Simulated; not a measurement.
Theory: DFT PBE, scalar-relativistic, plane waves, PAW. Settings of the last relaxation (5-atom cell): 420 eV, 6×6×6 k points, Gaussian smearing of 0.10 eV, collinear spin.

Formation energies are uncorrected and refer to the elements' standard structures at the same level. The references include crystalline Br.

Task: Suggest a trial structure for a tetragonal metal made of Br and Mn, with a formation energy near −0.47 eV/atom, a density near 2.2 g/cm³ and a net moment near 0.6 μB per atom, in a cell of 5 atoms.

Result: MnBr4, space group I-4m2 (No. 119). Around Mn lie 4 Br at 2.27 Å; Br is surrounded by 1 Mn at 2.27 Å.

```
Mn Br
1.0
    -3.73427    3.73427    5.13712
     3.73427   -3.73427    5.13712
     3.73427    3.73427   -5.13712
Mn Br
1 4
Direct
  0.50000 0.50000 0.00000
  0.37129 0.61895 0.24766
  0.37129 0.12363 0.75234
  0.38105 0.62871 0.75234
  0.87637 0.62871 0.24766
```

- Volume per atom: 57.3 Å³
- Density: 2.2 g/cm³
- Energy over the elements: −0.47 eV/atom
- Gap on the 6×6×6 mesh of the 5-atom cell: 0 eV (a metal)
- Net moment per atom: 0.60 μB
- Moment by site: Mn 2.7 μB

The structure comes from a generated guess, relaxed at this level; another structure or a mixture of phases may lie lower. The answer needn't be unique; the calculation gave this one.

Weakly bound directions are ill-defined at this level, which has no dispersion term. In such compounds of Mn a zero gap at this level may well be an artefact, since no Hubbard U is applied. The reference form of Br is held partly by dispersion forces, which this level lacks. Another magnetic order may lie lower. Symmetry constrained the relaxation, so the result can be a saddle point. Site moments count only spheres around the atoms; the net moment includes the space between them.

Run times: 3 of the runs behind this (inputs of 5 atoms; 1 unconverged or failed) lasted 81 s to 2.3 min of wall time each, on one thread of Arm Neoverse V2. Launch command: `dft run input.yaml --threads 1 --pin off --max-ram 2560MiB --backend cpu --events-out ev --progress --plain --runs-dir out`. The hosts were shared, and the program was a development build.
